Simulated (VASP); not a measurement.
Here is a VASP 6.6.1 calculation.

Contents of INCAR:

```
SYSTEM = GeS2
PREC     = Accurate       ! precision mode
ENCUT    = 520            ! plane-wave cutoff, eV
EDIFF    = 1E-7           ! SCF threshold, eV
ISMEAR   = -1             ! smearing method
SIGMA    = 0.15           ! smearing width, eV
LREAL    = .FALSE.        ! projectors in reciprocal space
LASPH    = .TRUE.         ! aspherical terms in the spheres
NELM     = 100            ! most SCF steps
ALGO     = Normal         ! electronic algorithm
ISIF     = 2              ! what is computed and relaxed
LWAVE    = .FALSE.        ! write WAVECAR
LCHARG   = .FALSE.        ! write CHGCAR
NBANDS   = 20             ! bands
```

The input KPOINTS:

```
regular mesh
0
G
  12 12 12
  0 0 0
```

Contents of POSCAR:

```
GeS2
1.0
    0.0000000000      3.0695000000      3.0695000000
    3.0695000000      0.0000000000      3.0695000000
    3.0695000000      3.0695000000      0.0000000000
Ge S
1 2
Direct
    0.0000000000      0.0000000000      0.0000000000
    0.2500000000      0.2500000000      0.2500000000
    0.7500000000      0.7500000000      0.7500000000
```

Potentials or basis: VASP PAW LDA potentials, release 64 (Ge_d, S).

Launch:

```console
$ cat potpaw_LDA.64/Ge_d/POTCAR potpaw_LDA.64/S/POTCAR > POTCAR
$ mpirun -np 1 vasp_std > vasp.out
```

Task: What does it give for the band gap on the k mesh?

Result: None (metal or under the smearing width).

Task: Predict the pressure.

Result: -2.2 GPa.

Cost: the LDA single point behind this (3 atoms in its input) took 21 s of wall time on one MPI rank of Intel Xeon 6975P-C (Granite Rapids). The host was shared, so the time is rough.
